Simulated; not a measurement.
ZnO (h-MgO type), relaxed with r2SCAN. Space group P6_3/mmc (No. 194), hexagonal; conventional cell a = 3.417 Å, c = 4.478 Å, 11.32 Å³ an atom. Zn has 5 O at 1.97–2.24 Å; O has 5 Zn at 1.97–2.24 Å.

The axes x, y and z are those of this cell:
```
Zn O
1.0
     3.41653    0.00000    0.00000
    -1.70827    2.95880    0.00000
     0.00000    0.00000    4.47757
Zn O
2 2
Direct
  0.33333 0.66667 0.25000
  0.66667 0.33333 0.75000
  0.66667 0.33333 0.25000
  0.33333 0.66667 0.75000
```

Unstrained: With PBE the valence top lies at H and the conduction bottom at Γ, 1.022 eV higher; the smallest vertical gap, at Γ, is 1.075 eV. With r2SCAN the valence top lies at H and the conduction bottom at Γ, 1.488 eV higher; the smallest vertical gap, at Γ, is 1.517 eV. With HSE06 the valence top lies at H and the conduction bottom at Γ, 2.728 eV higher; the smallest vertical gap, at Γ, is 2.803 eV. Meshes: PBE 12×12×6, r2SCAN 12×12×6, HSE06 6×6×4. Strains are changes of length per length, and xy shears are angles. After each strain the atoms were relaxed again with r2SCAN within the symmetry that the strain leaves, so tilts or polar shifts that break it weren't tested; points keep the names that they have in the unstrained zone. Spin-unpolarised throughout. Whether this structure exists isn't addressed.

Q: Apply isotropic +4.02 % on every length. How far does the gap move, against the unstrained cell?

A: PBE: the gap goes from 1.022 to 0.694 eV (-0.328 eV). r2SCAN: the gap goes from 1.488 to 1.152 eV (-0.336 eV). HSE06: the gap goes from 2.728 to 2.292 eV (-0.436 eV). The r2SCAN energy rises by 71.7 meV an atom.

Q: Apply xy shear, engineering strain (angle) +2.28 %. How far does the gap move, against the unstrained cell?

A: PBE: the gap goes from 1.022 to 1.019 eV (-0.003 eV); the edges go from H → Γ to (1/3, 0.318, 0.495) → Γ. r2SCAN: the gap goes from 1.488 to 1.476 eV (-0.012 eV); it turns from indirect (H → Γ) to direct (Γ); least and direct gap lie within 0.04 eV, so its kind isn't settled. HSE06: the gap goes from 2.728 to 2.725 eV (-0.003 eV); the edges go from H → Γ to (1/3, 0.318, 0.495) → Γ. The r2SCAN energy rises by 0.6 meV an atom.

The meshes of the hybrids are coarse, so their gaps aren't converged to the digits shown.

Run times: 12 timed runs behind this (inputs of 4 atoms) took 1.3 s to 4.6 min of wall time each (median 21 s), on 2 to 4 threads of Arm Neoverse V2 (where recorded). For example: PBE single point (2 runs), 1.3 to 3.6 s each on 4 threads; PBE band structure, 10 s on 2 threads; r2SCAN single point (3 runs), 3.4 to 17 s each on 2 to 4 threads; HSE06 single point (3 runs), 25 s to 4.6 min each on 2 to 4 threads; r2SCAN relaxation, 87 s on 2 threads; PBE relaxation, 2.7 min on 2 threads. This isn't a like-for-like benchmark. Some hosts were shared with other jobs. The program was a development build.
